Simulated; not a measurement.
Theory: DFT PBE, scalar-relativistic, plane waves, PAW, and for the lanthanide a 4f-in-core norm-conserving potential. All cells share a 660 eV cutoff and Γ-centred k meshes spaced at most about 0.3 Å⁻¹ (about 0.25 or finer for metals, 2π included). No spin polarisation in the final relaxations.

All energies are static (0 K, no zero-point motion).

Compare these two cells of PrTaH₂, each relaxed at this level.

1.

```xyz
8
Lattice="-3.0743 3.0743 3.1540 3.0743 -3.0743 3.1540 3.0743 3.0743 -3.1540" Properties=species:S:1:pos:R:3 pbc="T T T"
Pr    0.0000    0.0000    4.7311
Pr    0.0000    0.0000    1.5770
Ta    0.0000    3.0743    1.5770
Ta    3.0743    0.0000    1.5770
H     3.9082    0.8339    0.0000
H    -0.8339    2.2404    3.1540
H     2.2404    0.8339    3.1540
H     0.8339    2.2404    0.0000
```

2.

```xyz
4
Lattice="3.9423 0.0000 0.0000 0.0000 3.9423 0.0000 0.0000 0.0000 3.6162" Properties=species:S:1:pos:R:3 pbc="T T T"
Pr    1.9711    1.9711    0.0000
Ta    0.0000    0.0000    1.8081
H     0.0000    1.9711    1.8081
H     1.9711    0.0000    1.8081
```

Question: Which form is favoured at zero pressure, and by what margin per atom?

Answer: Cell 2 is lower, by 0.31 eV/atom. Cell 1 has space group I4/mcm (No. 140), 14.9 Å³/atom and no gap on its mesh; cell 2 has space group P4/mmm (No. 123), 14.1 Å³/atom and no gap. Counting H atoms around Pr and Ta (those within 1.25 times the shortest such distance or 1.15 times the sum of covalent radii, 1.27 where that leaves under three), cell 1 and cell 2 both have Pr 8, Ta 4. The denser one is the lower, and pressure would at first widen the difference. Even the lower one lies +0.05 eV/atom against the reference forms of the elements (uncorrected), a margin that errors in the energy of the gaseous reference can exceed. Both come from invented guesses.

Spin–orbit coupling, which can matter for Ta, is left out. With hydrogen, zero-point motion can shift such differences by 10 meV/atom or more. Cells relaxed within their symmetry can be saddle points.

The lanthanide is trivalent by construction, without f bands, f moments or other valences.

Cost: of two of the runs behind this (PBE cell relaxation; inputs of 4 to 8 atoms), the shorter took 94 s of wall time and the longer 3.3 min, on one thread of Arm Neoverse V1. Launch command: `dft run input.yaml --threads 1 --pin off --max-ram 2560MiB --backend cpu --events-out ev --progress --plain --runs-dir out`. The hosts were shared, and the program was a development build.
